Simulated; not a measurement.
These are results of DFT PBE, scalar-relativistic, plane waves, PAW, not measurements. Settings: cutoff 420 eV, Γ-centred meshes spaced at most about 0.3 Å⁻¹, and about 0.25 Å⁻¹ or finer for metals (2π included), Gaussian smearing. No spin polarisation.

These are static total energies at zero pressure.

Two forms of BaHfRe3B were relaxed alike.

1.

```
CELL_PARAMETERS angstrom
5.97650 0.00000 0.00000
0.00000 3.07770 0.00000
-2.78303 0.00000 6.35859
ATOMIC_POSITIONS crystal
Ba 0.50000 0.00000 0.50000
Hf 0.00000 0.50000 0.00000
Re 0.15204 0.00000 0.73418
Re 0.84796 0.00000 0.26582
Re 0.50000 0.50000 0.00000
B 0.00000 0.50000 0.50000
```

2.

```
CELL_PARAMETERS angstrom
5.02476 0.00000 0.00000
-2.51238 4.35157 0.00000
0.00000 0.00000 7.67304
ATOMIC_POSITIONS crystal
Ba 0.00000 0.00000 0.34669
Hf 0.00000 0.00000 0.84536
Re 0.50056 0.49944 0.02909
Re 0.50056 0.00111 0.02909
Re 0.99889 0.49944 0.02909
B 0.66667 0.33333 0.80466
```

Question: Which is lower in energy, and by how much?

Answer: Cell 1 is lower, by 0.35 eV/atom. Cell 1 has space group P2/m (No. 10), 19.5 Å³/atom and no gap on its mesh; cell 2 has space group P3m1 (No. 156), 28.0 Å³/atom and no gap. Counting Ba, Hf or Re atoms around B (for each partner element, those within 1.25 times its shortest distance or 1.15 times the sum of covalent radii, where it is the nearest in units of that sum or under 1.3; a plus sign parts groups by distance over the sum of covalent radii), cell 1 has B 4+4 and cell 2 has B 3+3. The denser one is the lower, and pressure would at first widen the difference. Even the lower one lies +0.31 eV/atom against the reference forms of the elements (uncorrected), so neither is stable at this level. In cell 1, around Ba lie 2 Ba at 3.08 Å, 2 Re at 3.11 Å, 4 B at 3.36 Å, 2 Re at 3.57 Å, 4 Re at 3.80 Å and 4 Hf at 3.88 Å; Hf is surrounded by 4 Re at 2.82 Å, 2 Re at 2.99 Å, 2 Hf at 3.08 Å, 2 B at 3.47 Å and 4 Ba at 3.88 Å; Re on a site of symmetry m is surrounded by 2 B at 2.16 Å, 2 Re at 2.65 Å, 2 Hf at 2.82 Å, 3 Re at 3.02–3.08 Å, 1 Ba at 3.11 Å and 1 Ba at 3.57 Å; B has 4 Re at 2.16 Å, 2 B at 3.08 Å and 4 Ba at 3.36 Å; 1 more site not described. In cell 2, around Ba lie 6 Re at 3.50 Å and 2 Hf at 3.83–3.85 Å; around Hf lie 6 Re at 2.88 Å, 3 B at 2.92 Å and 2 Ba at 3.83–3.85 Å; Re has 1 B at 2.25 Å, 4 Re at 2.50–2.52 Å, 2 Hf at 2.88 Å and 2 Ba at 3.50 Å; around B lie 3 Re at 2.25 Å and 3 Hf at 2.92 Å. Both come from invented guesses.

These runs have no spin–orbit coupling, which can matter for Hf and Re. Cells relaxed within their symmetry can be saddle points.
